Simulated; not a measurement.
## As started on a F site in rocksalt LiF, 64 atoms, charge +1

All numbers come from an electronic-structure code (PAW, plane waves, no spin–orbit coupling) at the single k point (¼, ¼, ¼) without its symmetry partners. The atoms were relaxed with PBEsol in a fixed cell; other functionals are single points on those atoms unless said otherwise. The valence top and gap of the host come from its small cell on a dense mesh, with the band extrema sought between the mesh points, lined up by the mean potential, PBEsol gap 9.05 eV, HSE06 gap 11.54 eV. The charge correction uses an assumed dielectric constant of 9.0.

Relaxed structure:

```yaml
crystal:
  lattice:
    - [8.01519, 0.00000, 0.00000]
    - [0.00000, 8.01519, 0.00000]
    - [0.00000, 0.00000, 8.01519]
  atoms:
    - { symbol: F, position: [0.24963, 0.00038, 0.99950] }
    - { symbol: F, position: [0.24959, 0.00031, 0.49960] }
    - { symbol: F, position: [0.24937, 0.50039, 0.99957] }
    - { symbol: F, position: [0.74957, 0.00037, 0.99957] }
    - { symbol: F, position: [0.74957, 0.00035, 0.49947] }
    - { symbol: F, position: [0.74966, 0.50039, 0.99957] }
    - { symbol: F, position: [0.74942, 0.50032, 0.49955] }
    - { symbol: F, position: [0.99999, 0.25075, 0.99954] }
    - { symbol: F, position: [0.99760, 0.24838, 0.49954] }
    - { symbol: F, position: [0.99996, 0.75003, 0.99958] }
    - { symbol: F, position: [0.99751, 0.75237, 0.49951] }
    - { symbol: F, position: [0.49918, 0.25085, 0.99952] }
    - { symbol: F, position: [0.50157, 0.24835, 0.49954] }
    - { symbol: F, position: [0.49918, 0.74995, 0.99955] }
    - { symbol: F, position: [0.50150, 0.75227, 0.49952] }
    - { symbol: F, position: [0.00000, 0.00036, 0.24994] }
    - { symbol: F, position: [0.99996, 0.00034, 0.74913] }
    - { symbol: F, position: [0.99756, 0.50034, 0.24766] }
    - { symbol: F, position: [0.99750, 0.50042, 0.75151] }
    - { symbol: F, position: [0.49920, 0.00039, 0.24991] }
    - { symbol: F, position: [0.49921, 0.00036, 0.74915] }
    - { symbol: F, position: [0.50154, 0.50032, 0.24747] }
    - { symbol: F, position: [0.50153, 0.50040, 0.75157] }
    - { symbol: F, position: [0.24961, 0.24833, 0.24755] }
    - { symbol: F, position: [0.24960, 0.24837, 0.75153] }
    - { symbol: F, position: [0.24965, 0.75242, 0.24754] }
    - { symbol: F, position: [0.24963, 0.75233, 0.75156] }
    - { symbol: F, position: [0.74959, 0.25078, 0.24994] }
    - { symbol: F, position: [0.74958, 0.25078, 0.74914] }
    - { symbol: F, position: [0.74955, 0.74996, 0.24995] }
    - { symbol: F, position: [0.74954, 0.74996, 0.74915] }
    - { symbol: As, position: [0.24928, 0.50032, 0.49959] }
    - { symbol: Li, position: [0.99681, 0.00037, 0.99956] }
    - { symbol: Li, position: [0.99138, 0.00035, 0.49954] }
    - { symbol: Li, position: [0.99152, 0.50043, 0.99966] }
    - { symbol: Li, position: [0.96085, 0.50041, 0.49956] }
    - { symbol: Li, position: [0.50234, 0.00038, 0.99958] }
    - { symbol: Li, position: [0.50778, 0.00031, 0.49954] }
    - { symbol: Li, position: [0.50800, 0.50033, 0.99943] }
    - { symbol: Li, position: [0.53792, 0.50035, 0.49973] }
    - { symbol: Li, position: [0.24950, 0.24218, 0.99946] }
    - { symbol: Li, position: [0.24961, 0.21178, 0.49930] }
    - { symbol: Li, position: [0.24959, 0.75862, 0.99953] }
    - { symbol: Li, position: [0.24973, 0.78884, 0.49931] }
    - { symbol: Li, position: [0.74967, 0.24763, 0.99944] }
    - { symbol: Li, position: [0.74961, 0.24214, 0.49953] }
    - { symbol: Li, position: [0.74958, 0.75310, 0.99962] }
    - { symbol: Li, position: [0.74947, 0.75857, 0.49950] }
    - { symbol: Li, position: [0.24960, 0.00042, 0.24125] }
    - { symbol: Li, position: [0.24955, 0.00027, 0.75770] }
    - { symbol: Li, position: [0.25022, 0.50020, 0.21104] }
    - { symbol: Li, position: [0.25011, 0.50060, 0.78811] }
    - { symbol: Li, position: [0.74964, 0.00033, 0.24683] }
    - { symbol: Li, position: [0.74964, 0.00035, 0.75230] }
    - { symbol: Li, position: [0.74965, 0.50030, 0.24136] }
    - { symbol: Li, position: [0.74957, 0.50044, 0.75778] }
    - { symbol: Li, position: [0.99770, 0.24857, 0.24769] }
    - { symbol: Li, position: [0.99780, 0.24863, 0.75133] }
    - { symbol: Li, position: [0.99778, 0.75214, 0.24766] }
    - { symbol: Li, position: [0.99772, 0.75223, 0.75142] }
    - { symbol: Li, position: [0.50158, 0.24843, 0.24763] }
    - { symbol: Li, position: [0.50143, 0.24844, 0.75136] }
    - { symbol: Li, position: [0.50152, 0.75219, 0.24768] }
    - { symbol: Li, position: [0.50150, 0.75235, 0.75141] }
```

Chemical potentials μ are those of reference phases of the elements at zero temperature by the same functional (the usual solids, diamond for C, grey Sn, and the molecules H2, N2, O2, F2, Cl2, Br2 and S8).

| functional | E(defect) − E(host) − Σ nμ + q·E_VBM (eV) | monopole (eV) | alignment (eV) | formation energy at E_F = VBM (eV) | moment (μB) | wall time, shared host |
| --- | --- | --- | --- | --- | --- | --- |
| PBEsol | 6.52 | 0.28 | 0.19 | 6.99 | 3.0 | 38 s on 7 threads of Neoverse-V2 (relaxation) |

(1) Estimate the formation energy and moment that HSE06 gives on these atoms.

(2) How does the monopole term follow by hand for this cubic cell?

HSE06 one-electron levels near the gap (the ten most localised at most), from the host's valence top, not corrected for the charge's images:

| level (eV) | spin | filling | atoms sharing it | element of the atom with most weight |
| --- | --- | --- | --- | --- |
| -0.11 | up | 1.00 | 17.4 | F |
| -0.03 | up | 1.00 | 17.2 | F |
| -0.03 | up | 1.00 | 17.2 | F |
| -0.01 | up | 1.00 | 17.4 | F |
| 3.33 | up | 1.00 | 3.2 | As |
| 3.36 | up | 1.00 | 3.2 | As |
| 3.36 | up | 1.00 | 3.2 | As |
| 6.82 | down | 0.00 | 3.1 | As |
| 6.84 | down | 0.00 | 3.0 | As |
| 6.84 | down | 0.00 | 3.0 | As |

PBEsol tends to spread a hole over several anions where a hybrid would trap it on one, and single points on PBEsol atoms lack that distortion.

All elements are taken at their own reference at once; growth conditions shift these energies, within the limits that competing phases set.

One k point and a cell of this size can leave errors of several tenths of an eV in such numbers.

Results:

(1) 5.67 eV at E_F = VBM (5.18 eV before the monopole term 0.28 eV and the alignment 0.21 eV), moment 3.0 μB.

(2) q²·α·e²/(4πε₀)/(2εL) with the Madelung constant α = 2.837 and e²/4πε₀ = 14.40 eV·Å: 1 × 2.837 × 14.40 / (2 × 9.0 × 8.015) = 0.28 eV.
